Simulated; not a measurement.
# Energy, volume and coordination in Ta3Si3N

All numbers below come from DFT PBE, scalar-relativistic, plane waves, PAW. All cells share a 420 eV cutoff and Γ-centred k meshes spaced at most about 0.3 Å⁻¹ (about 0.25 or finer for metals, 2π included). No spin polarisation.

These are static total energies at zero pressure. Rows are sorted by volume; energies count from the lowest form computed. Coordination counts Si or Ta atoms around N (for each partner element, those within 1.25 times its shortest distance or 1.15 times the sum of covalent radii, where it is the nearest in units of that sum or under 1.3; a plus sign parts groups by distance over the sum of covalent radii). The table shows 7 of 8 forms computed.

```
row    form    source  atoms  coordination  V (Å³/atom)  gap on mesh (eV)  ΔE (meV/atom)
  1  P4/mmm  invented      7           N 6         14.1                 0             51
  2     R3m  invented      7         N 3+3         14.2                 0              0
  3   P-62m  invented      7         N 2+3         14.7                 0             56
  4     R32  invented      7           N 3         15.5                 0              ?
  5   P-62m  invented      7           N 6         16.1                 0            180
  6   Pm-3m  invented      7           N 6         17.0                 0            644
  7      Pm  invented      7         N 3+2         17.1                 0            249
```

The cell of row 4:

```cif
data_structure
_symmetry_space_group_name_H-M 'P 1'
_symmetry_Int_Tables_number 1
_cell_length_a 4.9649
_cell_length_b 4.9649
_cell_length_c 4.9649
_cell_angle_alpha 72.646
_cell_angle_beta 72.646
_cell_angle_gamma 72.646
_cell_volume 108.51
loop_
_atom_site_label
_atom_site_type_symbol
_atom_site_fract_x
_atom_site_fract_y
_atom_site_fract_z
_atom_site_occupancy
Ta1 Ta 0.84324 0.15676 0.50000 1
Ta2 Ta 0.50000 0.84324 0.15676 1
Ta3 Ta 0.15676 0.50000 0.84324 1
Si1 Si 0.67551 0.32449 0.00000 1
Si2 Si 0.00000 0.67551 0.32449 1
Si3 Si 0.32449 0.00000 0.67551 1
N1 N 0.50000 0.50000 0.50000 1
```

Problem. Estimate the missing energy, and say where the row ranks.

Solution. 215 meV/atom, which puts it above row 5 and below row 7. Counting Si or Ta atoms around N, row 4 has N 3 and the lowest form (row 2) has N 3+3.

An observed structure of this formula, if there is one, may be missing.

Spin–orbit coupling, which can matter for Ta, is left out. Cells relaxed within their symmetry can be saddle points. Some candidate types were left out of the draw beforehand, so a known form may be missing.
